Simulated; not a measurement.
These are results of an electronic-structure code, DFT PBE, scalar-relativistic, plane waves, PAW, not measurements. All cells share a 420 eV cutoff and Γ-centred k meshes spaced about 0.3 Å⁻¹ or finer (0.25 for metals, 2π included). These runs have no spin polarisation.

Temperature and zero-point effects are left out.

Compare these two cells of PtF₂, each relaxed at this level.

1.

```yaml
crystal:
  lattice:
    - [2.95100, -2.81884, 0.00000]
    - [2.95100, 2.81884, 0.00000]
    - [0.00000, 0.00000, 5.53759]
  atoms:
    - { symbol: Pt, position: [0.01360, 0.98640, 0.25000] }
    - { symbol: Pt, position: [0.98640, 0.01360, 0.75000] }
    - { symbol: F, position: [0.48339, 0.06180, 0.75000] }
    - { symbol: F, position: [0.51661, 0.93820, 0.25000] }
    - { symbol: F, position: [0.93820, 0.51661, 0.75000] }
    - { symbol: F, position: [0.06180, 0.48339, 0.25000] }
```

2.

```yaml
crystal:
  lattice:
    - [-1.55543, 3.14235, 3.42722]
    - [1.55543, -3.14235, 3.42722]
    - [1.55543, 3.14235, -3.42722]
  atoms:
    - { symbol: Pt, position: [0.00000, 0.00000, 0.00000] }
    - { symbol: F, position: [0.79474, 0.50000, 0.29474] }
    - { symbol: F, position: [0.20526, 0.50000, 0.70526] }
```

Question: Which is lower in energy, and by how much?

Answer: Cell 1 is lower, by 29 meV/atom. Cell 1 has space group Cmcm (No. 63), 15.4 Å³/atom and no gap on its mesh; cell 2 has space group Immm (No. 71), 22.3 Å³/atom and a gap of 1.27 eV. Counting F atoms around Pt (those within 1.25 times the shortest such distance or 1.15 times the sum of covalent radii), cell 1 and cell 2 both have Pt 4. Both come from trial cells of a structure search, whose lowest cell (Cmce, 18.7 Å³/atom) lies 62 meV/atom below the lower of the two.

The k mesh leaves some 4 meV/atom of noise in the energy of each metallic cell. Weakly bound directions are ill-defined at this level, which has no dispersion term (Immm), and this can change margins and order among such cells. These runs have no spin–orbit coupling, which can matter for Pt. Kohn–Sham gaps at this level usually fall short of measured ones. Trial moments fell under 0.15 μB along the way in Cmcm; another start might hold them. Cells relaxed within their symmetry can be saddle points. Some candidate types were left out of the draw beforehand, so a known form may be missing.

Wall-clock times, where recorded: PBE single point (2 runs, 6 atoms), 18 to 20 s each; PBE cell relaxation (3 runs, 3 to 6 atoms), 22 s to 2.8 min each. They ran on one thread of Intel Xeon Platinum 8259CL (Skylake/Cascade Lake). Launch command: `dft run input.yaml --threads 1 --pin off --max-ram 2560MiB --backend cpu --events-out ev --progress --plain --runs-dir out`. This isn't a like-for-like benchmark. The hosts were shared with other jobs. The program was a development build.
